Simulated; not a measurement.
Consider the ligand exchange at a Zn–C bond: `[CH3][Zn][F]` + tert-butanol → `CC(C)(C)[O][Zn][F]` + CH₄.

Program: an electronic-structure code. Geometries: PBE0-D4/def2-TZVP. ΔE: electronic, gas phase. CBS: MP2 limit from def2 TZ/QZ plus the TZ coupled-cluster correction, frozen cores. This one scheme is used for every species. DFT in def2-TZVPP. Scalar relativity is left out up to krypton. Each species was taken in one conformer, which may not be the lowest.

```csv
species,BLYP energy (Eh)
`[CH3][Zn][F]`,-1919.30460
`CC(C)(C)O`,-233.65335
`CC(C)(C)[O][Zn][F]`,-2112.46805
CH₄,-40.50161
```

Question: Work out ΔE.

Answer: ΔE = (-2112.46805) + (-40.50161) − (-1919.30460) − (-233.65335) = -0.01171 Eh = -30.7 kJ/mol. CCSD(T)/CBS gives -39.0 kJ/mol.

Largest T1 diagnostic among the species: 0.016.

In def2-TZVPP, CCSD(T) changes the Hartree–Fock value by +3.4 kJ/mol (the triples alone add −1.1 kJ/mol) and MP2 by +4.7 kJ/mol. At CCSD(T), def2-SVP lies −16.7 kJ/mol from the extrapolated value and def2-TZVPP +0.4 kJ/mol. Leaving LDA and LC-ωPBE aside and taking each functional with its dispersion term where it has one, the values, not all of them listed here, spread over 13.0 kJ/mol, from B97M-V to HSE06-D4.

Wall-clock times of runs on species here: CCSD(T)/def2-TZVPP single point (2 runs), 0.55 s to 17 min each. They ran on 2 to 4 threads of Arm Neoverse V1 (where recorded). Some shared hosts; development build.
